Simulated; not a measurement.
**zincblende-structured BiRh**

The computed numbers are results of r²SCAN, scalar-relativistic (no spin polarisation) in a plane-wave PAW code at 500 eV, Γ-centred 10×10×10 mesh, 0.05 eV Gaussian smearing. The datasets are the program's generated set soft_2.

```
CELL_PARAMETERS angstrom
0.00000 3.02279 3.02279
3.02279 0.00000 3.02279
3.02279 3.02279 0.00000
ATOMIC_POSITIONS crystal
Rh 0.00000 0.00000 0.00000
Bi 0.25000 0.25000 0.25000
```

The start was a prototype's sites filled with these elements. The Crystallography Open Database lists the compound in space group P63/mmc, so this is a trial structure.

The cell above was scaled in volume, its shape and atoms being fixed by the lattice's symmetry. Energies are counted from the cell above.

| V (Å³/atom) | ΔE (meV/atom) | P (GPa) |
| --- | --- | --- |
| 26.52 | 12.1 | 3.7 |
| 27.07 | 2.9 | 1.7 |
| 27.62 | 0.0 | 0.0 |
| 28.17 | 2.7 | -1.5 |
| 28.72 | 10.4 | -2.9 |
| 29.55 | 30.0 | -4.6 |

**Question.** What do the points give for the equilibrium volume, the bulk modulus and its pressure derivative (third-order Birch–Murnaghan)?

**Answer.** V0 = 27.62 Å³/atom, B0 = 81 GPa, B0′ = 5.2.

B0·V0 = 81.5 GPa × 27.62 Å³ = 14.04 eV/atom sets the scale: near the minimum ΔE ≈ ½ B0 V0 x², with x = V/V0 − 1, and a pressure of 0.8 GPa squeezes the volume by about 1 %. At the ends of the curve: x = −4.0 % predicts 11.2 meV/atom and the run gives 12.1; x = +7.0 % predicts 34.6 meV/atom and the run gives 30.0. The curve is steeper than the parabola on the compressed side and flatter on the expanded side: the bulk modulus rises with pressure.

Scalar-relativistic only: spin–orbit splittings of the heavy atoms' levels are missing. The run is a metal.

Time and hardware: 6 of the runs behind this (r2SCAN single point; inputs of 2 atoms) took 6.3 to 44 s of wall time each (median 6.6 s), on 2 threads of Arm Neoverse V1. Launch command: `dft run input.yaml --threads 2 --pin off --max-ram 2662MiB --backend cpu --events-out ev --progress --plain --runs-dir out`. The hosts were shared, and the program was a development build.
